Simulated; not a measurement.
The system is GeSe.

```
Ge Se
1.0
     0.00000    3.17383    3.17383
     3.17383    0.00000    3.17383
     3.17383    3.17383    0.00000
Ge Se
1 1
Direct
  0.00000 0.00000 0.00000
  0.75000 0.75000 0.75000
```

The cell was built by a generator and needn't be a form met in nature.

| Property | Result |
| --- | --- |
| Program | unnamed code |
| Task | relaxation of cell and atoms |
| Functional | PBEsol |
| Potentials or basis | built-in PAW |
| Cutoff | 420 eV (not typed: the program's choice for these potentials) |
| k mesh | 7 × 7 × 7 |
| Occupations | fermi-dirac, width 0.05 eV |
| Spin | no spin polarisation |

At the start: volume 31.97 Å³/atom.

Question: Where does the relaxation end?

Answer: It ends after 4 steps and the volume is 30.27 Å³/atom (-5.3 %); space group F-43m (No. 216, to 0.05 Å).

The path:
| step | energy change (eV) | largest force (eV/Å) | volume (Å³) |
| --- | --- | --- | --- |
| 1 | 0.0000 | 0.0000 | 63.94 |
| 2 | -0.0207 | 0.0000 | 59.82 |
| 3 | -0.0215 | 0.0000 | 60.54 |
| 4 | -0.0212 | 0.0000 | 60.54 |

Final structure:
```
Ge Se
1.0
     0.00000    3.11654    3.11654
     3.11654    0.00000    3.11654
     3.11654    3.11654    0.00000
Ge Se
1 1
Cartesian
  0.0000 0.0000 0.0000
  4.6748 4.6748 4.6748
```

Caveat: the plane-wave basis is chosen anew once the cell has moved, so the energies of steps on either side of that aren't comparable; the PAW data sets come from PBE, with cores solved anew for the run's functional, which leaves a small shift of forces and pressure.

Cost: the PBEsol cell relaxation behind this (2 atoms in its input) took 5.2 s of wall time on 2 threads of Intel Xeon Platinum 8581C (Emerald Rapids), with a peak memory of 0.41 GiB. Command: `dft run input.yaml --threads 2 --pin off --max-ram 5632MiB --backend cpu --events-out ev --progress --plain --runs-dir out`. The host was shared, and the program was a development build.
